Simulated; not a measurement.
Method: DFT PBE, scalar-relativistic, plane waves, PAW. All cells share a 420 eV cutoff and Γ-centred k meshes spaced at most about 0.3 Å⁻¹ (about 0.25 or finer for metals, 2π included). No spin polarisation.

These are static total energies at zero pressure.

**Question.** Which of these relaxed structures of NbAl₄F₃ is the lowest in energy?
1.

```
Al Nb F
1.0
     2.85901    0.00000    0.00000
     0.00000    3.71563    6.63763
     0.00000   -3.71563    6.63763
Al Nb F
4 1 3
Cartesian
  1.4295 0.0000 5.3504
  0.0000 -2.4189 8.5135
  0.0000 2.4189 8.5135
  1.4295 0.0000 10.0882
  0.0000 0.0000 7.7170
  0.0000 0.0000 11.2872
  1.4295 -1.3225 4.1344
  1.4295 1.3225 4.1344
```

2.

```
Al Nb F
1.0
     3.68741    0.00000    0.00000
     0.00000    3.68741    0.00000
     0.00000    0.00000   11.46660
Al Nb F
4 1 3
Direct
  0.00000 0.00000 0.03740
  0.00000 0.00000 0.69037
  0.00000 0.50000 0.48183
  0.50000 0.00000 0.48183
  0.50000 0.50000 0.65459
  0.00000 0.00000 0.18211
  0.00000 0.50000 0.00094
  0.50000 0.00000 0.00094
```

**Answer.** 2. The other, cell 1, lies 158 meV/atom higher. Forms: cell 2 P4mm; cell 1 Amm2. Counting F atoms around Al and Nb (those within 1.25 times the shortest such distance or 1.15 times the sum of covalent radii, 1.27 where that leaves under three; a plus sign parts nearer from farther groups; the shortest distance is added where it exceeds 1.18 times the sum of covalent radii; a slash parts the counts of unlike sites): cell 2 has Nb 4 from 4.4 Å, Al 2 from 3.9 Å/4 from 4.0 Å/1+4; cell 1 has Nb 1+8 from 3.6 Å, Al 2/2 from 2.7 Å. Both come from invented guesses.

No dispersion correction is applied, so the spacing and binding between layers, chains or molecules are poorly described (P4mm), and this can change margins and order among such cells. A magnetic state wasn't ruled out in cells without spin, among them P4mm, Amm2. Cells relaxed within their symmetry can be saddle points. Some candidate types were left out of the draw beforehand, so a known form may be missing.
